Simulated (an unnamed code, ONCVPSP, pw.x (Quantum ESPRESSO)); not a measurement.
**Equation-of-state test of one ONCV potential (vanadium)**

| Property | Result |
| --- | --- |
| Element | vanadium (V) |
| Generator | ONCVPSP 4.0.1.1 (patched build) |
| Type | optimised norm-conserving Vanderbilt (ONCV) |
| Functional | PBE |
| Relativity | scalar-relativistic |
| Frozen core | [Ne] 3s2 |
| Valence charge | 11 |
| Reference configuration | 3p6 3d3 4s2 |
| Partial waves | 4s: rc 2.30 bohr, ncon 4, nbas 9, qcut 2.9 1/bohr, 2 projectors, debl 3 Ha; 3p: rc 1.65 bohr, ncon 4, nbas 8, qcut 8.6 1/bohr, 1 projector; 3d: rc 2.30 bohr, ncon 3, nbas 8, qcut 6.1 1/bohr, 2 projectors, debl 1.6 Ha |
| Local potential | polynomial inside 1.50 bohr (lpopt 2, dvloc0 9.5 Ha) |
| Core correction | none |

Atomic tests: cutoffs needed: 23 Ha and 28 Ha (the cutoffs (Ha) at which the residual kinetic energy of the hardest occupied pseudo-wave falls to 1 and 0.1 mHa per electron); ghost test: no bound ghost flagged; GHOST(+) flagged for s at 398.5 eV; largest excitation error: +370 meV (all-electron minus pseudo) for 3p6 3d2 4s0, out of 4 test configurations.

Crystal test: fcc V in pw.x 7.5, no spin, 15³ k-points, Fermi–Dirac smearing 0.01 Ry, cutoffs 65/260 Ry. The reference is all-electron LAPW (unnamed code) with the same functional, mesh and smearing; V0 and B0 come from Birch–Murnaghan fits to the pressures at five volumes. Errors are pseudo minus all-electron; Δ is the rms difference of the E(V) curves that follow from these fits, minima aligned, over ±6 % about the mean V0. Mesh and smearing are coarse, so the numbers serve the comparison and aren't converged zero-temperature values; the lattice is a test structure that the element need not adopt.

```
V (Å³/atom)  P all-electron (GPa)  P pseudo (GPa)
     13.271                  9.40           16.90
     13.620                  4.23           11.62
     13.969                 -0.35            6.86
     14.318                 -4.40            2.63
     14.667                 -7.98           -1.14
```

All-electron: a0 = 3.820 Å (V0 = 13.94 Å³/atom), B0 = 173.4 GPa.

Pseudopotential: mean pressure error (GPa): +7.19; a0 (Å): 3.876; a0 error (%): +1.45; B0 error (%): -11.0; Δ (meV/atom): 21.9. This is a poor potential for the solid.

**Question.** At the middle volume, how do free energy and pressure move when the wave cutoff is lowered (ecutrho kept at four times it)?

**Answer.**

```csv
cutoff (Ry),shift of F (meV/atom),shift of P (GPa)
29,+7025.4,-313.43
39,+901.9,-57.27
52,+40.0,-4.24
```

The run at the middle volume (120 k-points, 7 iterations) took about 12 s on one core of a shared host (Intel(R) Xeon(R) Platinum 8488C, 96 threads, 744 GiB, load 20).
